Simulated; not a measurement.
Level of theory: DFT PBE, scalar-relativistic, plane waves, PAW. All cells share a 420 eV cutoff and Γ-centred k meshes spaced about 0.3 Å⁻¹ or finer (0.25 for metals, 2π included). No spin polarisation.

These are static total energies at zero pressure.

Two relaxed structures of GaSb:

A.

```cif
data_structure
_symmetry_space_group_name_H-M 'Cmcm'
_symmetry_Int_Tables_number 63
_cell_length_a 3.2107
_cell_length_b 7.7202
_cell_length_c 7.7829
_cell_angle_alpha 90.000
_cell_angle_beta 90.000
_cell_angle_gamma 90.000
_cell_volume 192.92
loop_
_atom_site_label
_atom_site_type_symbol
_atom_site_symmetry_multiplicity
_atom_site_Wyckoff_symbol
_atom_site_fract_x
_atom_site_fract_y
_atom_site_fract_z
_atom_site_occupancy
Ga1 Ga 4 a 0.00000 0.00000 0.50000 1
Sb1 Sb 4 c 0.00000 0.27459 0.25000 1
```

B.

```cif
data_structure
_symmetry_space_group_name_H-M 'I4mm'
_symmetry_Int_Tables_number 107
_cell_length_a 3.8735
_cell_length_b 3.8735
_cell_length_c 7.0351
_cell_angle_alpha 90.000
_cell_angle_beta 90.000
_cell_angle_gamma 90.000
_cell_volume 105.56
loop_
_atom_site_label
_atom_site_type_symbol
_atom_site_symmetry_multiplicity
_atom_site_Wyckoff_symbol
_atom_site_fract_x
_atom_site_fract_y
_atom_site_fract_z
_atom_site_occupancy
Ga1 Ga 2 a 0.00000 0.00000 0.24475 1
Sb1 Sb 2 a 0.50000 0.50000 0.35823 1
```

Question: Which is lower in energy, and by how much?

Answer: B is lower, by 14 meV/atom. A has space group Cmcm (No. 63), 24.1 Å³/atom and no gap on its mesh; B has space group I4mm (No. 107), 26.4 Å³/atom and no gap. Counting Sb atoms around Ga (those within 1.25 times the shortest such distance or 1.15 times the sum of covalent radii), A has Ga 6 and B has Ga 5. The lower one is the more open, so pressure narrows the difference. In A, around Ga lie 2 Sb at 2.88 Å, 4 Sb at 3.06 Å and 2 Ga at 3.21 Å; around Sb lie 2 Ga at 2.88 Å, 4 Ga at 3.06 Å and 2 Sb at 3.21 Å. In B, around Ga lie 5 Sb at 2.72–2.85 Å; Sb has 5 Ga at 2.72–2.85 Å. Both come from trial cells of a structure search, whose lowest cell (zinc blende type, F-43m, 30.0 Å³/atom) lies 196 meV/atom below the lower of the two. The part of the Crystallography Open Database at hand lists GaSb in space group No. 216, which no cell shown has.

The k mesh leaves some 4 meV/atom of noise in the energy of each metallic cell. Spin–orbit coupling, which can matter for Sb, is left out. Cells relaxed within their symmetry can be saddle points. Some candidate types were left out of the draw beforehand, so a known form may be missing.

The small preference for B probably reflects a better compromise between directional bonding and packing. Ga and Sb together supply just enough valence electrons for four two-centre sp³ bonds per atom, as in zinc blende. Raising the coordination spreads the same electrons over more, longer contacts and favours metallic, delocalised bonding. B keeps one comparatively short Ga–Sb contact at the apex of a square pyramid and has only unlike nearest neighbours. In A all Ga–Sb contacts are stretched, and Ga–Ga and Sb–Sb pairs at 3.21 Å come close to them in length, which gives up part of the heteropolar stabilisation.

Both structures lie far above zinc blende, in keeping with the tetrahedral semiconductor known at ambient conditions, so their mutual order says nothing about the ground state. Compression should favour A over B, and both over the much more open zinc blende type, in line with the known tendency of GaSb to become metallic and more highly coordinated under pressure. Whether either cell ever becomes the stable phase would take enthalpies compared across all competing dense structures.

Cost: 3 of the runs behind this (PBE cell relaxation; inputs of 2 to 4 atoms) took 19 s to 2.1 min of wall time each, on one thread of Intel Xeon 6975P-C (Granite Rapids). Launch command: `dft run input.yaml --threads 1 --pin off --max-ram 2560MiB --backend cpu --events-out ev --progress --plain --runs-dir out`. The hosts were shared, and the program was a development build.
